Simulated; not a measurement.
Computed with DFT PBE, scalar-relativistic, plane waves, PAW. Cutoff 420 eV, Γ-centred 6×10×6 mesh (6-atom cell), Gaussian smearing of 0.10 eV, no spin polarisation.

Formation energies are uncorrected and count from the elements' standard states at the same level.

Problem. Suggest a trial structure for an orthorhombic metal that holds Te and 1 more element, with a formation energy near −0.34 eV/atom and a density near 6.4 g/cm³, in a cell of 6 atoms.

Solution. NbTe2, space group Pmma (No. 51). Around Nb lie 6 Te at 2.76–2.89 Å and 2 Nb at 3.02 Å; Te on its first site is surrounded by 2 Nb at 2.76 Å; Te on its second site has 4 Nb at 2.89 Å.

```cif
data_structure
_symmetry_space_group_name_H-M 'P 1'
_symmetry_Int_Tables_number 1
_cell_length_a 6.0470
_cell_length_b 3.8195
_cell_length_c 7.7623
_cell_angle_alpha 90.000
_cell_angle_beta 90.000
_cell_angle_gamma 90.000
_cell_volume 179.28
loop_
_atom_site_label
_atom_site_type_symbol
_atom_site_fract_x
_atom_site_fract_y
_atom_site_fract_z
_atom_site_occupancy
Nb1 Nb 0.00000 0.00000 0.00000 1
Nb2 Nb 0.50000 0.00000 0.00000 1
Te1 Te 0.75000 0.00000 0.29749 1
Te2 Te 0.75000 0.50000 0.80075 1
Te3 Te 0.25000 0.50000 0.19925 1
Te4 Te 0.25000 0.00000 0.70251 1
```

| Property | Result |
| --- | --- |
| Volume per atom | 29.9 Å³ |
| Density | 6.4 g/cm³ |
| Formation energy | −0.34 eV/atom |
| Gap on the 6×10×6 mesh of the 6-atom cell | 0 eV (a metal) |

The structure comes from a generated guess, relaxed at this level; another structure or a mixture of phases may lie lower. Other answers may fit too; this one was computed.

No dispersion correction is applied, so the spacing and binding between layers, chains or molecules are poorly described. Spin–orbit coupling, which can matter for Te, is left out. The reference form of Te is held partly by dispersion forces, which this level lacks. A structure relaxed within its symmetry needn't be a true minimum.

Wall times with 6 atoms in the input, where recorded: PBE single point (2 runs), 32 s to 1.7 min each; PBE cell relaxation (2 runs), 3.8 to 12 min each. They ran on one thread of Arm Neoverse N1. Launch command: `dft run input.yaml --threads 1 --pin off --max-ram 2560MiB --backend cpu --events-out ev --progress --plain --runs-dir out`. The times give a sense of scale, and aren't a controlled comparison. The hosts were shared, and the program was a development build.
